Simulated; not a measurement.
## Calculated coordination and 17O quadrupole coupling for V2O3 under strain

Cell: an entry of the Crystallography Open Database (COD), relaxed with PBE at fixed cell and then changed (z compressed by 2 %, ions relaxed).

```
V O
1.0
     4.30481   -2.50135    0.00000
     4.30481    2.50135    0.00000
    -3.01759    0.00000    4.55687
V O
4 6
Direct
  0.16095 0.65771 0.97336
  0.34229 0.83905 0.52664
  0.83905 0.34229 0.02664
  0.65771 0.16095 0.47336
  0.92423 0.75219 0.24684
  0.24781 0.07577 0.25316
  0.07577 0.24781 0.75316
  0.75219 0.92423 0.74684
  0.42647 0.57353 0.75000
  0.57353 0.42647 0.25000
```

Atom numbers follow the list; atoms alike are taken as one site, whose name carries the number of the first.

Level of theory: DFT, PBE, plane waves and PAW, scalar-relativistic, collinear spin, 420 eV cutoff, Γ-centred 9×9×8 k-points, Fermi–Dirac smearing 0.05 eV. Start moments as typed (μB): 2 on each V, none on the rest.

Q(17O) = -25.58 mb.

Problem. Rank these O sites by |C_Q|, smallest first.
A. O9: 4 V at 1.98–2.05 Å
B. O5: 4 V at 1.95–2.08 Å

Solution. B (2.23 MHz, η = 0.28), A (2.55 MHz, η = 0.01).

The run finds no gap above 0.1 eV (a metal, or nearly one), so the gradients can move by 10 % or more with the k-mesh. Semilocal functionals can leave a metal where correlation in the d or f shell opens a gap in the real compound, and that would change the values at and beside V. Measured V2O3 orders antiferromagnetically, but in this run all moments are parallel, as the start or the cell imposes: fields and spin densities carried over to other atoms belong to this order alone, and gaps, moments and gradients can differ too.

Run time: the run behind this (10 atoms in its input) needed 83 s on 4 threads of Intel Xeon Platinum 8488C (Sapphire Rapids), with a peak memory of 2 GiB. The command was `dft run input.yaml --threads 4 --pin off --max-ram 8192MiB --backend cpu --events-out ev --progress --plain --runs-dir out`. The host was shared, so the time is rough. The program was a development build.
